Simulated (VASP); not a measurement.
**VASP inputs for GaAs (strained zincblende)**

INCAR

```
NSW = 0
LASPH = .TRUE.
EDIFF = 1E-7
NELM = 120
ISMEAR = -1
ENCUT = 520
PREC = Accurate
GGA = PE
LWAVE = .FALSE.
ISIF = 2
NBANDS = 16
IBRION = -1
LREAL = .FALSE.
SIGMA = 0.02
LCHARG = .FALSE.
```

KPOINTS

```
KPOINTS created by Atomic Simulation Environment
0
Gamma
8 8 8
0 0 0
```

KPOINTS_OPT

```
special points
6
Reciprocal
0.0000000000 0.0000000000 0.0000000000 1
-0.5000000000 -0.5000000000 0.0000000000 1
-0.3750000000 -0.3750000000 0.2500000000 1
-0.3750000000 0.0000000000 0.3750000000 1
0.0000000000 0.0000000000 0.5000000000 1
-0.5000000000 -0.2500000000 0.2500000000 1
```

POSCAR

```
Ga As
 1.0000000000000000
    -0.0094436170000000    2.8236414786999999    2.8236414786999999
     2.8236414786999999   -0.0094436170000000    2.8236414786999999
     2.8236414786999999    2.8236414786999999   -0.0094436170000000
 Ga  As
   1   1
Cartesian
 -0.0010104280125176 -0.0010104280125176 -0.0010104280125176
  1.4104702631125179  1.4104702631125177  1.4104702631125181
```

VASP ran with the recommended PBE PAW datasets (18 valence electrons in the cell).

Task: Predict the results.

Result: gap between bands v and c 0.49 eV; least direct gap 0.49 eV; pressure 3.3 GPa.

Band v is the last that the valence electrons fill when counted band by band, and c is the next. Levels in eV from the top of v:

| point | v−1 | v | c | c+1 |
| --- | --- | --- | --- | --- |
| Γ | -0.03 | 0.00 | 0.49 | 3.69 |
| X | -2.71 | -2.68 | 1.44 | 1.64 |
| K | -3.88 | -2.26 | 1.96 | 4.57 |
| L | -1.16 | -1.15 | 0.99 | 4.61 |
| W | -3.55 | -3.36 | 4.58 | 4.70 |

Timing: the PBE single point behind this (2 atoms in its input) needed 57 s (wall time) on one MPI rank of Intel Xeon Platinum 8488C. Launch command: `mpirun -np 1 vasp_std`. The host was shared with other jobs, which can slow a run.
